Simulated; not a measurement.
Put Zn3In4O in I-43m (No. 217): Zn on 6b; In on 8c; O on 2a. The cell of Zn3In4O is invented: species swapped into a database cell of Na3SbSe4, with Zn on the Na sites, O on the Sb sites and In on the Se sites.

Theory: DFT PBE, scalar-relativistic, plane waves, PAW. Cutoff 420 eV, Γ-centred mesh, Gaussian smearing, no spin polarisation.

The zero of energy is the elements' standard structures at the same level (O₂ as a molecule); no fitted shifts are applied.

Q: Give the relaxed lattice parameters and positions.

A:

Space group I-43m (No. 217). a = 7.005 Å, b = 7.005 Å, c = 7.005 Å, α = 90.00°, β = 90.00°, γ = 90.00°
```csv
atom,site,symmetry,x,y,z
Zn,6b,-42.m,0.0000,0.5000,0.0000
In,8c,.3m,0.1859,0.1859,0.8141
O,2a,-43m,0.0000,0.0000,0.0000
```

Zn is surrounded by 4 In at 2.87 Å, 4 In at 3.37 Å, 2 O at 3.50 Å and 4 Zn at 3.50 Å; In has 1 O at 2.26 Å, 3 Zn at 2.87 Å and 3 Zn at 3.37 Å; around O lie 4 In at 2.26 Å and 6 Zn at 3.50 Å. Another local minimum with the same sites may exist.

Q: Where does its energy lie, and is it a metal?

A: The formation energy is −0.13 eV/atom and the gap on the 6×6×6 mesh of the 8-atom cell is 0 eV (a metal).

The last run used Gaussian smearing of 0.10 eV. A structure relaxed within its symmetry needn't be a true minimum. Another cell of the same search, in P3m1, lies 90 meV/atom lower, so this cell isn't the stable form at this level.

Wall-clock times with 8 atoms in the input, where recorded: PBE single point (2 runs), 14 to 17 s each; PBE cell relaxation (3 runs), 18 s to 2 min each. They ran on one thread of Intel Xeon 6975P-C (Granite Rapids). This isn't a like-for-like benchmark. The hosts were shared, so the times are rough. The program was a development build.
